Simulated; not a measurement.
Lattice vibrations of Hf3Ge at Γ

These are results of DFT PBE, scalar-relativistic, plane waves, PAW, not measurements. Settings: 420 eV plane-wave cutoff, Γ-centred 10×10×4 mesh, Gaussian smearing of 0.10 eV. No spin polarisation. Phonons by linear response, acoustic sum rule imposed.

Relaxed structure:
```
CELL_PARAMETERS angstrom
1.79779 -5.35761 0.00000
1.79779 5.35761 0.00000
0.00000 0.00000 8.56481
ATOMIC_POSITIONS crystal
Hf 0.43899 0.56101 0.75000
Hf 0.13594 0.86406 0.54013
Hf 0.13594 0.86406 0.95987
Hf 0.56101 0.43899 0.25000
Hf 0.86406 0.13594 0.04013
Hf 0.86406 0.13594 0.45987
Ge 0.73398 0.26602 0.75000
Ge 0.26602 0.73398 0.25000
```

The cell was found from a proposed guess, not taken from experiment. In a metal, frequencies depend on the k mesh and the smearing, soft modes most. Spin–orbit coupling is left out, which matters for heavy elements.

(1) Is this structure stable against zone-centre distortions?

(2) List the optical modes at Γ (i marks imaginary ones).

## Answers

(1) Yes, at Γ: no optical mode is imaginary. Strains and other wave vectors aren't tested by this run.

(2)
```csv
frequency (cm⁻¹),degeneracy
83,1
87,1
88,1
90,1
104,1
106,1
106,1
111,1
116,1
116,1
127,1
129,1
134,1
146,1
168,1
180,1
197,1
208,1
211,1
217,1
225,1
```

Run time: the PBE phonon run behind this took 12 min (wall time) on 3 threads of Intel Xeon 6975P-C (Granite Rapids), with a peak memory of 5.2 GiB. Command: `dft run input.yaml --threads 3 --pin off --max-ram 7680MiB --backend cpu --events-out ev --progress --plain --runs-dir out`. The host was shared with other jobs. The program was a development build.
